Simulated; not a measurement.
# Nickel, fcc: B3LYP after BLYP

How do the levels change when part of the exchange is made exact, and what does it cost? Spin polarisation is left out, though the real metal is magnetic, so these are not its levels. The cell comes from an earlier BLYP relaxation. Exact exchange is dear, so the k-mesh is coarse, and BLYP is run on the same mesh for comparison.

Method: DFT, plane waves (420 eV) with PBE-made PAW files, scalar-relativistic; functionals as named at each step.

## (1) The starting structure

It takes space group Fm-3m (No. 225, cubic). Conventional cell: a = 3.573 Å, b = 3.573 Å, c = 3.573 Å, α = 90.00°, β = 90.00°, γ = 90.00°. Around Ni (site symmetry m-3m) lie 12 Ni at 2.53 Å.

Coordinates:

```cif
data_structure
_symmetry_space_group_name_H-M 'Fm-3m'
_symmetry_Int_Tables_number 225
_cell_length_a 3.5732
_cell_length_b 3.5732
_cell_length_c 3.5732
_cell_angle_alpha 90.000
_cell_angle_beta 90.000
_cell_angle_gamma 90.000
_cell_volume 45.62
loop_
_atom_site_label
_atom_site_type_symbol
_atom_site_symmetry_multiplicity
_atom_site_Wyckoff_symbol
_atom_site_fract_x
_atom_site_fract_y
_atom_site_fract_z
_atom_site_occupancy
Ni1 Ni 4 a 0.00000 0.00000 0.00000 1
```

## (2) BLYP, coarse mesh

The run with BLYP.

Input file input.yaml:

```yaml
crystal:
  lattice:
    - [0.0, 1.7865802205, 1.7865802205]
    - [1.7865802205, 0.0, 1.7865802205]
    - [1.7865802205, 1.7865802205, 0.0]
  atoms:
    - { symbol: Ni, position: [0.0, 0.0, 0.0] }
hamiltonian:
  xc: blyp
  pseudopotentials:
    kind: paw
    paw:
      Ni: "pseudopotentials/Ni.paw"
basis:
  ecutwfc: 420
  fft_grid_basis: typed
kpoints:
  mp_grid: { grid: [8, 8, 8], shift: [0, 0, 0] }
magnetization:
  spin_polarized: false
scf:
  occupations: { method: fermi_dirac, width: 0.1 }
```

## (3) B3LYP on the coarse mesh

The run with B3LYP.

input.yaml, as its differences from that of step 2:

```diff
@@ -8,3 +8,3 @@
 hamiltonian:
-  xc: blyp
+  xc: b3lyp
   pseudopotentials:
```

(Steps that only read results are left out.)

Before running it: what results should come out? Wanted: BLYP: gap; B3LYP: gap.

**Answer**, as computed:

```
                         quantity                         value
                        BLYP: gap  none (levels filled in part)
                       B3LYP: gap  none (levels filled in part)
B3LYP: SCF cycles, exchange loops                         18, 2
B3LYP: CPU time over that of BLYP                            15
```

What this shows: Both BLYP and B3LYP leave levels filled in part. The hybrid took 15 times as much CPU time as BLYP on the same settings. B3LYP needed 2 outer loops of the exchange operator. The cell taken over is 4 % larger than the measured one (10.94 Å³/atom, COD). Absolute energies differ from functional to functional, by eV per atom at times, and say nothing by themselves.

Cost: of two timed runs behind this, the shorter took 0.5 s of wall time and the longer 4.3 s, on 4 threads (processor not recorded). The program was a development build.
